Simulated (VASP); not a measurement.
# CdTe in VASP: one cell, several levels of theory, part 2 of 2

VASP 6.6.1, plane waves, PAW.

**3. r2SCAN at this geometry**

Contents of INCAR:

```
ENCUT = 520.000000
SIGMA = 0.020000
EDIFF = 1.00e-07
ALGO = Normal
METAGGA = R2SCAN
PREC = Accurate
IBRION = -1
ISIF = 2
ISMEAR = -1
NBANDS = 16
NELM = 120
NSW = 0
LASPH = .TRUE.
LCHARG = .FALSE.
LWAVE = .FALSE.
LREAL = .FALSE.
```

Contents of KPOINTS:

```
KPOINTS created by Atomic Simulation Environment
0
Gamma
6 6 6
0 0 0
```

Contents of POSCAR:

```
Cd Te
 1.0000000000000000
     0.0298000000000000    3.4258999999999999    3.2526000000000002
     3.2738999999999998    0.1092000000000000    3.1732999999999998
     3.3321999999999998    3.4049000000000000    0.0509000000000000
 Cd  Te
   1   1
Cartesian
  3.2381217300000000  0.1250933100000000  3.1364944599999998
  1.6782697499999999  1.6615400700000000  1.6441294999999998
```

OSZICAR:

```text
N       E                     dE             d eps       ncg     rms          rms(c)
DAV:   1     0.570764922762E+02    0.57076E+02   -0.83735E+03  3616   0.990E+02
DAV:   2    -0.473808330857E+02   -0.10446E+03   -0.98992E+02  4328   0.239E+02
DAV:   3    -0.510978175823E+02   -0.37170E+01   -0.37120E+01  4416   0.473E+01
DAV:   4    -0.511259535593E+02   -0.28136E-01   -0.28135E-01  5232   0.376E+00
DAV:   5    -0.511261882138E+02   -0.23465E-03   -0.23465E-03  4680   0.251E-01    0.542E+00
DAV:   6    -0.465582664977E+02    0.45679E+01   -0.29006E+00  3688   0.212E+01    0.676E+00
DAV:   7    -0.465280710392E+02    0.30195E-01   -0.12166E-01  4600   0.365E+00    0.446E+00
DAV:   8    -0.465391886467E+02   -0.11118E-01   -0.81205E-02  4160   0.291E+00    0.930E-01
DAV:   9    -0.465427371466E+02   -0.35485E-02   -0.69665E-03  4832   0.639E-01    0.346E-01
DAV:  10    -0.465425009539E+02    0.23619E-03   -0.19539E-03  4344   0.467E-01    0.648E-02
DAV:  11    -0.465424972234E+02    0.37304E-05   -0.10291E-04  4872   0.132E-01    0.448E-02
DAV:  12    -0.465425110971E+02   -0.13874E-04   -0.54129E-05  4552   0.903E-02    0.222E-02
DAV:  13    -0.465425074785E+02    0.36186E-05   -0.13698E-05  4464   0.453E-02    0.783E-03
DAV:  14    -0.465425076621E+02   -0.18363E-06   -0.35423E-07  4368   0.475E-03    0.592E-03
DAV:  15    -0.465425075284E+02    0.13365E-06   -0.35026E-08  3256   0.199E-03    0.313E-03
DAV:  16    -0.465425075537E+02   -0.25282E-07   -0.48678E-08  2264   0.284E-03
   1 F= -.46542508E+02 E0= -.46542508E+02  d E =-.257893E-10
```

Parts of OUTCAR:

```text
k-points           NKPTS =    112   k-points in BZ     NKDIM =    112   number of bands    NBANDS=     16

   NELECT =      18.0000    total number of electrons

   dimension x,y,z NGX =    36 NGY =   36 NGZ =   36
   dimension x,y,z NGXF=    72 NGYF=   72 NGZF=   72

  energy-cutoff  :      520.00
  volume of cell :       70.41
      direct lattice vectors                 reciprocal lattice vectors
     0.029800000  3.425900000  3.252600000    -0.153382272  0.147817751  0.153158076
     3.273900000  0.109200000  3.173300000     0.154819463 -0.153916110  0.160698389
     3.332200000  3.404900000  0.050900000     0.149362989  0.149901261 -0.159256518

 k-points in reciprocal lattice and weights: KPOINTS created by Atomic Simulation Env
   0.00000000  0.00000000  0.00000000       0.005
   0.16666667  0.00000000  0.00000000       0.009
   0.33333333  0.00000000  0.00000000       0.009
   0.50000000  0.00000000  0.00000000       0.005
  -0.00000000  0.16666667  0.00000000       0.009
   0.16666667  0.16666667  0.00000000       0.009
   0.33333333  0.16666667  0.00000000       0.009
   0.50000000  0.16666667  0.00000000       0.009
[... 104 more k-points ...]

 E-fermi :   2.2799

 k-point     1 :       0.0000    0.0000    0.0000
  band No.  band energies     occupation
      1      -9.5847      2.00000
      2      -6.7607      2.00000
      3      -6.6685      2.00000
      4      -6.6563      2.00000
      5      -6.4342      2.00000
      6      -6.4301      2.00000
      7       1.6889      2.00000
      8       1.7490      2.00000
      9       1.9045      2.00000
     10       2.9902      0.00000
     11       6.6021      0.00000
     12       6.7686      0.00000
     13       7.3023      0.00000
     14       9.6746      0.00000
     15      11.2375      0.00000
     16      11.8424      0.00000

 k-point     2 :       0.1667    0.0000    0.0000
  band No.  band energies     occupation
      1      -9.4941      2.00000
      2      -6.7434      2.00000
      3      -6.6592      2.00000
      4      -6.5746      2.00000
      5      -6.4315      2.00000
      6      -6.4268      2.00000
      7       0.1785      2.00000
      8       1.5669      2.00000
      9       1.6106      2.00000
     10       3.9960      0.00000
     11       6.7824      0.00000
     12       6.9497      0.00000
     13       7.6380      0.00000
     14      10.4777      0.00000
     15      10.7532      0.00000
     16      10.9250      0.00000

 k-point     3 :       0.3333    0.0000    0.0000
  band No.  band energies     occupation
      1      -9.3131      2.00000
      2      -6.7074      2.00000
      3      -6.6469      2.00000
      4      -6.4471      2.00000
      5      -6.4179      2.00000
      6      -6.2916      2.00000
      7      -1.6122      2.00000
      8       1.2313      2.00000
      9       1.2882      2.00000
     10       4.0835      0.00000
     11       6.9876      0.00000
     12       7.9572      0.00000
     13       8.3892      0.00000
     14      10.3431      0.00000
     15      11.0607      0.00000
     16      11.3498      0.00000

 k-point     4 :       0.5000    0.0000    0.0000
  band No.  band energies     occupation
      1      -9.2242      2.00000
      2      -6.6906      2.00000
      3      -6.6433      2.00000
      4      -6.4399      2.00000
      5      -6.4078      2.00000
      6      -6.0820      2.00000
      7      -2.4068      2.00000
      8       1.0772      2.00000
      9       1.1525      2.00000
     10       3.9672      0.00000
     11       6.9129      0.00000
     12       7.9928      0.00000
     13       9.1648      0.00000
     14      10.8657      0.00000
     15      12.3517      0.00000
     16      12.8110      0.00000

 k-point     5 :      -0.0000    0.1667    0.0000
  band No.  band energies     occupation
      1      -9.4762      2.00000
      2      -6.6688      2.00000
      3      -6.6389      2.00000
      4      -6.6279      2.00000
      5      -6.4394      2.00000
      6      -6.4366      2.00000
      7       0.0802      2.00000
      8       1.4514      2.00000
      9       1.6343      2.00000
     10       4.0162      0.00000
     11       6.9895      0.00000
     12       7.1178      0.00000
     13       7.2541      0.00000
     14      10.2914      0.00000
     15      10.5923      0.00000
     16      10.9318      0.00000

 k-point     6 :       0.1667    0.1667    0.0000
  band No.  band energies     occupation
      1      -9.4541      2.00000
      2      -6.7176      2.00000
      3      -6.6282      2.00000
      4      -6.5844      2.00000
      5      -6.4292      2.00000
      6      -6.4234      2.00000
      7       0.2257      2.00000
      8       1.1303      2.00000
      9       1.1931      2.00000
     10       4.5829      0.00000
     11       5.8880      0.00000
     12       7.6447      0.00000
     13       7.9779      0.00000
     14       9.6393      0.00000
     15      11.4794      0.00000
     16      11.6449      0.00000

 k-point     7 :       0.3333    0.1667    0.0000
  band No.  band energies     occupation
      1      -9.3092      2.00000
      2      -6.7074      2.00000
      3      -6.6115      2.00000
      4      -6.4978      2.00000
      5      -6.4124      2.00000
      6      -6.2988      2.00000
      7      -1.0341      2.00000
      8       0.5874      2.00000
      9       0.7969      2.00000
     10       4.9680      0.00000
     11       6.3902      0.00000
     12       7.9959      0.00000
     13       8.1100      0.00000
     14      10.2475      0.00000
     15      12.0167      0.00000
     16      12.3939      0.00000

 k-point     8 :       0.5000    0.1667    0.0000
  band No.  band energies     occupation
      1      -9.1893      2.00000
      2      -6.6740      2.00000
      3      -6.6068      2.00000
      4      -6.4670      2.00000
      5      -6.4085      2.00000
      6      -6.0450      2.00000
      7      -2.1464      2.00000
      8       0.1708      2.00000
      9       0.7461      2.00000
     10       4.8530      0.00000
     11       7.2280      0.00000
     12       7.7846      0.00000
     13       8.6635      0.00000
     14      11.2822      0.00000
     15      12.3719      0.00000
     16      12.6545      0.00000

 k-point     9 :      -0.3333    0.1667    0.0000
  band No.  band energies     occupation
      1      -9.2107      2.00000
      2      -6.6510      2.00000
      3      -6.6128      2.00000
      4      -6.4477      2.00000
      5      -6.4261      2.00000
      6      -6.1299      2.00000
      7      -2.0153      2.00000
      8       0.1383      2.00000
      9       1.0254      2.00000
     10       4.8995      0.00000
     11       7.3311      0.00000
     12       7.5161      0.00000
     13       8.4539      0.00000
     14      10.6146      0.00000
     15      11.7806      0.00000
     16      12.8428      0.00000

 k-point    10 :      -0.1667    0.1667   -0.0000
  band No.  band energies     occupation
      1      -9.3530      2.00000
      2      -6.6478      2.00000
      3      -6.6279      2.00000
      4      -6.4675      2.00000
      5      -6.4413      2.00000
      6      -6.4264      2.00000
      7      -0.9134      2.00000
      8       0.6957      2.00000
      9       1.4103      2.00000
     10       4.7312      0.00000
     11       7.0074      0.00000
     12       7.2323      0.00000
     13       7.7727      0.00000
     14       9.7288      0.00000
     15      11.1175      0.00000
     16      12.3151      0.00000

 k-point    11 :      -0.0000    0.3333    0.0000
  band No.  band energies     occupation
      1      -9.2627      2.00000
      2      -6.5854      2.00000
      3      -6.5750      2.00000
      4      -6.4504      2.00000
      5      -6.4432      2.00000
      6      -6.3449      2.00000
      7      -1.8381      2.00000
      8       0.9693      2.00000
      9       1.2160      2.00000
     10       4.1075      0.00000
     11       7.3408      0.00000
     12       7.5451      0.00000
     13       8.5903      0.00000
     14      10.1867      0.00000
     15      10.9201      0.00000
     16      11.1237      0.00000

 k-point    12 :       0.1667    0.3333    0.0000
  band No.  band energies     occupation
      1      -9.2756      2.00000
      2      -6.6169      2.00000
      3      -6.5687      2.00000
      4      -6.5034      2.00000
      5      -6.4296      2.00000
      6      -6.3333      2.00000
      7      -1.3434      2.00000
      8       0.6191      2.00000
      9       0.8554      2.00000
     10       4.8783      0.00000
     11       6.1094      0.00000
     12       8.0474      0.00000
     13       8.2988      0.00000
     14      10.2120      0.00000
     15      11.7674      0.00000
     16      12.0078      0.00000

[... the tables of k-points 13 to 112 left out ...]

  Total        0.4078669      0.2019112      0.5756090     -0.9985925     -1.1456186      0.8862979
  in kB        9.2813731      4.5946681     13.0984926    -22.7238564    -26.0695645     20.1684921
  external PRESSURE =       8.9915113 kB  Pullay stress =       0.0000000 kB

 POSITION                                       TOTAL-FORCE (eV/Angst)
 -----------------------------------------------------------------------------------
      3.23812      0.12509      3.13649         0.629333     -0.623816      0.581353
      1.67827      1.66154      1.64413        -0.629333      0.623816     -0.581353
 -----------------------------------------------------------------------------------
    total drift:                               -0.000086     -0.000062     -0.000341

  FREE ENERGIE OF THE ION-ELECTRON SYSTEM (eV)
  ---------------------------------------------------
  free  energy   TOTEN  =       -46.5425075537 eV

  energy  without entropy=      -46.5425075537  energy(sigma->0) =      -46.54250755
```

r2SCAN gives a direct gap of 1.09 eV at Γ among the points of the k mesh. The pressure is 0.90 GPa, and the largest force is 1.060 eV/Å, on atom 1 (Cd).

**4. Results**

This closing draws on all 2 parts.

| level | gap (eV) | pressure (GPa) | largest force (eV/Å) | unnamed code: gap (eV) | unnamed code: pressure (GPa) | unnamed code: force (eV/Å) |
| --- | --- | --- | --- | --- | --- | --- |
| PBE | 0.61* | 1.95 | 1.072 | 0.61 | 1.82 | 1.053 |
| r2SCAN | 1.09* | 0.90 | 1.060 | 1.10 | 0.79 | 1.045 |

A star marks a gap among the mesh's points alone.

In words: The gap spans 0.61 eV (PBE) to 1.09 eV (r2SCAN). Spin-orbit coupling is left out, though the cell holds Te (Z = 52); in an element this heavy it can shift bands and gaps by tenths of an eV. The pressure is highest with PBE (1.9 GPa) and lowest with r2SCAN (0.9 GPa), which orders the cells that they would relax to. Forces up to 1.07 eV/Å (PBE) show atoms off their equilibrium places at that level; the least is 1.060 eV/Å (r2SCAN). The two codes have different PAW datasets and cutoffs. VASP's cell holds 18 valence electrons and the unnamed code's 36.
